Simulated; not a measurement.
Theory: DFT PBE, scalar-relativistic, plane waves, PAW, and for the lanthanide a 4f-in-core norm-conserving potential. All cells share a 660 eV cutoff and Γ-centred k meshes spaced about 0.3 Å⁻¹ or finer (0.25 for metals, 2π included). No spin polarisation.

Temperature and zero-point effects are left out.

Two relaxed structures of NdHf3:

A.

Space group P6_3/mmc (No. 194). a = 6.684 Å, b = 6.684 Å, c = 5.200 Å, α = 90.00°, β = 90.00°, γ = 120.00°
```tsv
atom	site	symmetry	x	y	z
Nd	2d	-6m2	0.3333	0.6667	0.7500
Hf	6h	mm2	0.3134	0.1567	0.7500
```

B.

Space group P4/mmm (No. 123). a = 3.213 Å, b = 3.213 Å, c = 9.709 Å, α = 90.00°, β = 90.00°, γ = 90.00°
```json
{"atom": "Nd", "site": "1a", "symmetry": "4/mmm", "x": "0.0000", "y": "0.0000", "z": "0.0000"}
{"atom": "Hf", "site": "2h", "symmetry": "4mm", "x": "0.5000", "y": "0.5000", "z": "0.7217"}
{"atom": "Hf", "site": "1b", "symmetry": "4/mmm", "x": "0.0000", "y": "0.0000", "z": "0.5000"}
```

Question: Which form is favoured at zero pressure, and by what margin per atom?

Answer: B is lower, by 14 meV/atom. A has the Ni3Sn (D0_19) type, space group P6_3/mmc (No. 194), 25.1 Å³/atom and no gap on its mesh; B has Nd and Hf ordered on fcc sites, space group P4/mmm (No. 123), 25.1 Å³/atom and no gap. Even the lower one lies +0.14 eV/atom against the reference forms of the elements (uncorrected), so neither is stable at this level. In A, around Nd lie 12 Hf at 3.31–3.34 Å; Hf has 6 Hf at 3.14–3.17 Å, 4 Nd at 3.31–3.34 Å and 2 Hf at 3.54 Å. In B, around Nd lie 4 Nd at 3.21 Å and 8 Hf at 3.53 Å; around Hf on a site of symmetry 4mm lie 8 Hf at 3.13–3.21 Å and 4 Nd at 3.53 Å; Hf on a site of symmetry 4/mmm has 12 Hf at 3.13–3.21 Å. Both come from trial cells of a structure search, whose lowest cell (P-6m2, 24.8 Å³/atom) lies 25 meV/atom below the lower of the two.

For metals, differences of a few meV/atom aren't resolved. These runs have no spin–orbit coupling, which can matter for Hf. Cells relaxed within their symmetry can be saddle points. Some candidate types were left out of the draw beforehand, so a known form may be missing.

The lanthanide is trivalent by construction, without f bands, f moments or other valences.

Run times: 3 of the runs behind this (PBE cell relaxation; inputs of 4 to 8 atoms) took 3.9 to 5.4 min of wall time each, on one thread of Arm Neoverse V2. Launch command: `dft run input.yaml --threads 1 --pin off --max-ram 2816MiB --backend cpu --events-out ev --progress --plain --runs-dir out`. The hosts were shared, so the times are rough. The program was a development build.
